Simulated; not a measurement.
**A sheet of W2CS2 under strain**

A free-standing layer, 5 atoms in a cell of 3.043 × 3.043 Å at 120° (terminated MXene, hcp type), 5.92 Å between its outer nuclei, built from a prototype, its stability not tested in these runs. The program: PBE+D3(BJ), PAW, 420 eV, 15×15×1 mesh. It is strained by x per cent equally along both axes, atoms relaxed; y is the tensile stress along x per length. The small cell can't ripple, as a free sheet would under compression.

| x (%) | y (N/m) | vacuum level over E_F (eV) |
| --- | --- | --- |
| -4.0 | -19.27 | 4.85 |
| -2.0 | -8.71 | 5.01 |
| 0.0 | 0.00 | 5.10 |
| 2.0 | 7.21 | 5.16 |
| 4.0 | 13.20 | 5.20 |
| 7.0 | ? | ? |

Fit y = c1 x + c2 x² to the other rows, give the stiffness, and predict the missing row.

Least squares on the rows shown. y = 4.0430 x − 0.18956 x². The stiffness C11 + C12 is 100 c1 = 404 N/m, and the parabola would peak at x = 11 %, far outside the rows, so that is no strength. At x = 7.0 the fit asked for gives 19.01 N/m. The run gave 20.25 N/m, so the fit is 1.24 N/m too low, 3.1 % of the span of the series, against an rms of 0.10 N/m on the fitted rows. The row lies outside the fitted range. With a term in x³ added, a fit to the same known rows predicts 20.64 N/m, so most of the miss is curvature that the known rows already hold.

In the withheld run the vacuum level lies 5.24 eV over E_F. Spin–orbit coupling is left out, which can shift energies with elements as heavy as these.

Wall times with 5 atoms in the input, where recorded: PBE+D3(BJ) cell relaxation, 52 s; PBE+D3(BJ) relaxation (5 runs), 48 to 65 s each. They ran on one thread (processor not recorded). The times give a sense of scale, and aren't a controlled comparison. The program was a development build.
